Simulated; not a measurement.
# Energy ranking of AlGa3As2 structures

Level of theory: DFT PBE, scalar-relativistic, plane waves, PAW. Settings: cutoff 420 eV, Γ-centred meshes spaced at most about 0.3 Å⁻¹, and about 0.25 Å⁻¹ or finer for metals (2π included), Gaussian smearing. No spin polarisation.

Formation energies are uncorrected and refer to the elements' standard structures at the same level.

Temperature and zero-point effects are left out. Only the structures computed here compete, so a lower one can exist. The k mesh leaves some 4 meV/atom of noise in the energy of each metallic cell. The reference form of As is held partly by dispersion forces, which this level lacks.

Invented guesses were relaxed alike, and ends that match in structure were merged. ΔE counts from the first row. Coordination counts As atoms around Al and Ga (those within 1.25 times the shortest such distance or 1.15 times the sum of covalent radii; the shortest distance is added where it is long for a bond; a slash parts the counts of unlike sites). The ends were matched against large subsets of the Crystallography Open Database and the Materials Project, so a missing match doesn't prove that a structure is unreported.

```tsv
#	reached from	type and space group	atoms	Å³/atom	coordination	ΔE (meV/atom)	gap on mesh (eV)	in databases
1	NaCu3Te2 type (R-3m)	R-3m (No. 166)	6	20.1	Al 6, Ga 3/6 from 3.9 Å	0	0.00	no match
2	Dy2Fe3Ni type (R-3m)	R-3m (No. 166)	6	20.3	Al 6 from 3.0 Å, Ga 2 from 2.9 Å	337	0.00	no match
3	LaB2Ir3 type (P6/mmm)	P6/mmm (No. 191)	6	22.8	Al 6 from 3.7 Å, Ga 4	361	0.00	no match
4	CsCu3O2 type (P-3m1), changed on relaxing	P6/mmm (No. 191)	6	20.9	Al 6 from 3.0 Å, Ga 4 from 3.0 Å	367	0.00	no match
```

The lowest: Space group R-3m (No. 166), trigonal, a = 3.844 Å, c = 28.280 Å. Around Al lie 6 As at 2.66 Å and 2 Ga at 2.97 Å; Ga on a site of symmetry -3m is surrounded by 6 Ga at 2.82 Å; around Ga on a site of symmetry 3m lie 3 As at 2.68 Å, 3 Ga at 2.82 Å and 1 Al at 2.97 Å; As is surrounded by 3 Al at 2.66 Å and 3 Ga at 2.68 Å. Its energy over the elements is −0.07 eV/atom. Whether it is stable depends on the other phases of the system, which aren't compared here. An observed structure of this formula, if there is one, may be missing.

```
Al Ga As
1.0
     1.92202    1.10968    9.42664
    -1.92202    1.10968    9.42664
     0.00000   -2.21936    9.42664
Al Ga As
1 3 2
Direct
  0.50000 0.50000 0.50000
  0.00000 0.00000 0.00000
  0.39484 0.39484 0.39484
  0.60516 0.60516 0.60516
  0.78124 0.78124 0.78124
  0.21876 0.21876 0.21876
```

The second: Space group R-3m (No. 166), trigonal, a = 5.200 Å, c = 15.575 Å. Al has 6 Ga at 3.00 Å and 6 As at 3.00 Å; Ga is surrounded by 4 Ga at 2.60 Å, 2 As at 2.95 Å, 2 Al at 3.00 Å and 4 As at 3.71 Å; As is surrounded by 3 Ga at 2.95 Å, 3 Al at 3.00 Å, 3 As at 3.00 Å and 6 Ga at 3.71 Å. Counting As atoms around Al and Ga, the first has Al 6, Ga 3/6 from 3.9 Å and the second has Al 6 from 3.0 Å, Ga 2 from 2.9 Å. Cells relaxed within their symmetry can be saddle points. Some candidate types were left out of the draw beforehand, so a known form may be missing.
